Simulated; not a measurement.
This trial cell of GeB₂C₂ was written down by chemical analogy (Pmm2, No. 25). Its size is a guess.

```
CELL_PARAMETERS angstrom
2.72000 0.00000 0.00000
0.00000 4.40000 0.00000
0.00000 0.00000 4.71000
ATOMIC_POSITIONS crystal
Ge 0.00000 0.00000 0.00000
B 0.50000 0.50000 0.83300
B 0.00000 0.50000 0.33300
C 0.00000 0.50000 0.66700
C 0.50000 0.50000 0.16700
```

Method: DFT PBE, scalar-relativistic, plane waves, PAW. Cutoff 420 eV, Gaussian smearing, Γ-centred meshes. Cell and atoms relax first on a coarse mesh, the cell is then made exact in the group found at 0.06 to 0.08 Å, and last on a converged mesh; the steps can't lower the symmetry of their start. No spin polarisation.

A guess keeps its type if space group and coordination stay and the shape of the cell changes little (axis ratios within about 15 %, angles within 6°); the volume may change.

Question: Does this structure survive the relaxation?

Answer: It keeps its type. The symmetry stays Pmm2 (No. 25). The volume per atom shrinks by 3.5 %, from 11.3 to 10.9 Å³. The shortest distance stays 1.57 Å (B–C). Counting neighbours within 15 % of an atom's shortest distance, the start has B 3, C 3, Ge 14 and the end B 3, C 3, Ge 14.

Energies over the elements count from the elements' standard structures at the same level, with no fitted energy shifts.

Question: At what energy does it end?

Answer: +0.36 eV/atom. The separate elements lie lower, so it is unstable against them.

The last run used a 12×8×8 mesh (in the run's order of axes) for its 5-atom cell and Gaussian smearing of 0.10 eV. The reference form of C is held partly by dispersion forces, which this level lacks. Symmetry constrained the relaxation, so the result can be a saddle point. Another cell of the same search, in R-3m, lies 84 meV/atom lower, so this cell isn't the stable form at this level.

Timing: 3 of the runs behind this (PBE cell relaxation; inputs of 5 atoms) took 24 s to 2.1 min of wall time each, on one thread of Intel Xeon Platinum 8259CL (Skylake/Cascade Lake). Launch command: `dft run input.yaml --threads 1 --pin off --max-ram 2560MiB --backend cpu --events-out ev --progress --plain --runs-dir out`. The hosts were shared with other jobs. The program was a development build.
